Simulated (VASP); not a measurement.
# GaAs: convergence, partial densities of the band edges

GaAs, F-43m (no. 216), 2 atoms in the cell. PBE, partial densities of the band edges; PAW potentials As, Ga_d (PBE set). VASP 6.6.1.

Wanted: valence top by element within 0.01 shares; conduction bottom by element within 0.01 shares; evenness of the valence-top density within 0.02 (∫n)²/(V∫n²); evenness of the conduction-bottom density within 0.02 (∫n)²/(V∫n²).

POSCAR:
```
GaAs
1.0
    0.0000000000      2.8268500000      2.8268500000
    2.8268500000      0.0000000000      2.8268500000
    2.8268500000      2.8268500000      0.0000000000
As Ga
1 1
Direct
    0.7500000000      0.7500000000      0.7500000000
    0.0000000000      0.0000000000      0.0000000000
```

The series start from Cutoff ENCUT (eV): 500; k mesh: 4 × 4 × 4; PREC: Accurate; ISYM: -1. Each series keeps the choices made before it, and each single choice may use up half of a tolerance. Times cover all steps of a run.

## Cutoff ENCUT (eV)

| Cutoff ENCUT (eV) | Valence top by element, largest deviation (shares) | Conduction bottom by element, largest deviation (shares) | Evenness of the valence-top density ((∫n)²/(V∫n²)) | Evenness of the conduction-bottom density ((∫n)²/(V∫n²)) | Time (s) |
|---|---|---|---|---|---|
| 300 | 0.000 | 0.000 | 0.386 | 0.376 | 13 |
| 400 | 0.000 | 0.000 | 0.386 | 0.376 | 21 |
| 500 | 0.000 | 0.000 | 0.386 | 0.376 | 31 |
| 700 (reference) | 0.000 | 0.000 | 0.386 | 0.376 | 46 |

Chosen: 300, the loosest value from which every tighter one stays within half of the tolerance.

## k mesh

| k mesh | Valence top by element, largest deviation (shares) | Conduction bottom by element, largest deviation (shares) | Evenness of the valence-top density ((∫n)²/(V∫n²)) | Evenness of the conduction-bottom density ((∫n)²/(V∫n²)) | Time (s) |
|---|---|---|---|---|---|
| 3 × 3 × 3 | 0.003 | 0.003 | 0.388 | 0.374 | 8.1 |
| 4 × 4 × 4 | 0.001 | 0.001 | 0.386 | 0.376 | 13 |
| 5 × 5 × 5 | 0.001 | 0.001 | 0.385 | 0.376 | 21 |
| 7 × 7 × 7 (reference) | 0.000 | 0.000 | 0.385 | 0.377 | 48 |

Chosen: 3 × 3 × 3.

## PREC

| PREC | Valence top by element, largest deviation (shares) | Conduction bottom by element, largest deviation (shares) | Evenness of the valence-top density ((∫n)²/(V∫n²)) | Evenness of the conduction-bottom density ((∫n)²/(V∫n²)) | Time (s) |
|---|---|---|---|---|---|
| Accurate | 0.000 | 0.000 | 0.388 | 0.374 | 8.1 |
| Normal | 0.000 | 0.000 | 0.388 | 0.374 | 6.9 |
| Single | 0.000 | 0.000 | 0.388 | 0.374 | 6.3 |

Chosen: Accurate; no other choice that stays within half of the tolerance saves 30 % of the time.

## ISYM

| ISYM | Valence top by element, largest deviation (shares) | Conduction bottom by element, largest deviation (shares) | Evenness of the valence-top density ((∫n)²/(V∫n²)) | Evenness of the conduction-bottom density ((∫n)²/(V∫n²)) | Time (s) |
|---|---|---|---|---|---|
| -1 | 0.000 | 0.000 | 0.388 | 0.374 | 8.1 |
| 2 | 0.000 | 0.000 | 0.388 | 0.374 | 5.9 |

Chosen: -1.

## All choices together

| Input | Valence top by element, largest deviation (shares) | Conduction bottom by element, largest deviation (shares) | Evenness of the valence-top density ((∫n)²/(V∫n²)) | Evenness of the conduction-bottom density ((∫n)²/(V∫n²)) | Time (s) |
|---|---|---|---|---|---|
| program defaults, k points 0.5 per Å apart (naive) | 0.001 | 0.001 | 0.386 | 0.376 | 3.7 |
| chosen settings | 0.004 | 0.003 | 0.388 | 0.374 | 8.1 |
| reference settings throughout | 0.000 | 0.000 | 0.385 | 0.377 | 146 |

The tolerance is met.

Values of the reference run: Valence top by element: 0.7575, 0.2425 in the order of the elements; Conduction bottom by element: 0.4114, 0.5886 in the order of the elements.

## The input

INCAR.step1:
```
SYSTEM = GaAs
  PREC = Accurate
  ENCUT = 300
  EDIFF = 1E-6
  ISMEAR = 0
  SIGMA = 0.02
  LASPH = .TRUE.
  LREAL = .FALSE.
  ALGO = Normal
  NELM = 120
  LWAVE = .TRUE.
  LCHARG = .FALSE.
  NBANDS = 16
  KPAR = 2
  GGA = PE
  ISYM = -1
```

INCAR.step2, as INCAR.step1 but for:
```
- LWAVE = .TRUE.
- KPAR = 2
+ ISTART = 1
+ LWAVE = .FALSE.
+ LPARD = .TRUE.
+ IBAND = 7 8 9
+ KPUSE = 1
```

INCAR.step3, as INCAR.step2 but for:
```
- IBAND = 7 8 9
+ IBAND = 10
```

INCAR.step4, as INCAR.step3 but for:
```
- IBAND = 10
- KPUSE = 1
+ NBMOD = -2
+ EINT = 2.0559 4.0569
```

INCAR.step5, as INCAR.step4 but for:
```
- NBMOD = -2
- EINT = 2.0559 4.0569
+ IBAND = 9 10
+ LSEPB = .TRUE.
```

KPOINTS:
```
Automatic mesh
0
Gamma
  3 3 3
  0 0 0
```

Commands (each step's output is kept before the next begins):
```
cat potpaw_PBE.64/As/POTCAR potpaw_PBE.64/Ga_d/POTCAR > POTCAR
cp INCAR.step1 INCAR
mpirun -np 2 vasp_std > vasp.out
cp INCAR.step2 INCAR
mpirun -np 1 vasp_std > vasp.out
mv PARCHG PARCHG.valence_top
cp INCAR.step3 INCAR
mpirun -np 1 vasp_std > vasp.out
mv PARCHG PARCHG.conduction_bottom
cp INCAR.step4 INCAR
mpirun -np 1 vasp_std > vasp.out
mv PARCHG PARCHG.top_2_eV_of_the_valence_band
cp INCAR.step5 INCAR
mpirun -np 1 vasp_std > vasp.out
```

The naive input happens to agree within the tolerance here, in 3.7 s.

The chosen input took VASP 6.6.1 8.1 s on 2 cores (Intel Xeon Platinum 8259CL @ 2.50GHz (Skylake/Cascade Lake)), a shared host.

## An input that fails: band index beyond the bands computed

VASP's message: One or more band numbers passed in IBAND are larger than the total number of bands in WAVECAR. Please adjust your input and restart.

Changes against the starting input:
```
(step 2)
- IBAND = 7 8 9
+ IBAND = 999
```
